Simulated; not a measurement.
A trial cell of TaTi₃Ge₈, before relaxation:

Space group C222 (No. 21). a = 8.915 Å, b = 9.195 Å, c = 5.218 Å, α = 90.00°, β = 90.00°, γ = 90.00°
| atom | site | symmetry | x | y | z |
| --- | --- | --- | --- | --- | --- |
| Ti | 2a | 222 | 0.0000 | 0.0000 | 0.0000 |
| Ti | 4k | ..2 | 0.2500 | 0.2500 | 0.2500 |
| Ta | 2c | 222 | 0.5000 | 0.0000 | 0.5000 |
| Ge | 4h | .2. | 0.5000 | 0.6670 | 0.5000 |
| Ge | 4g | .2. | 0.5000 | 0.1670 | 0.0000 |
| Ge | 8l | 1 | 0.2500 | 0.0830 | 0.7500 |

The calculation used DFT PBE, scalar-relativistic, plane waves, PAW. Cutoff 420 eV, Gaussian smearing, Γ-centred meshes. Cell and atoms relax first on a coarse mesh and then on a finer one. In between, the cell is made exact in the group found at 0.06 Å. In metals the finer mesh still leaves noise of several meV/atom or more. The steps can't lower the symmetry of their start. No spin polarisation in the relaxation; trial moments died out in a coarse test.

A guess keeps its type if space group and coordination stay and the shape of the cell changes little (axis ratios within about 15 %, angles within 6°); the volume may change.

**Question.** Does it keep its structure type, or change into something else?

**Answer.** It keeps its type. The symmetry stays C222 (No. 21). The volume per atom shrinks by 9.1 %, from 17.8 to 16.2 Å³. The shortest distance goes from 2.69 Å (Ta–Ge and Ti–Ge) to 2.63 Å (Ti–Ge). Counting neighbours within 15 % of an atom's shortest distance, the start has Ge 10, Ta 10, Ti 10 and the end Ge 10, Ta 10, Ti 10.

The last run used a 6×6×8 mesh (in the run's order of axes) for its 12-atom cell and Gaussian smearing of 0.10 eV. Spin–orbit coupling, which can matter for Ta, is left out. Symmetry constrained the relaxation, so the result can be a saddle point.

Wall-clock times with 12 atoms in the input, where recorded: PBE single point (2 runs), 14 to 72 s each; PBE cell relaxation (2 runs), 87 s to 4.1 min each. They ran on 4 threads of Intel Xeon at 2.7 GHz. Launch command: `dft run input.yaml --threads 4 --pin off --max-ram 8192MiB --backend cpu --events-out ev --progress --plain --runs-dir out`. This isn't a like-for-like benchmark. The hosts were shared, so the times are rough. The program was a development build.
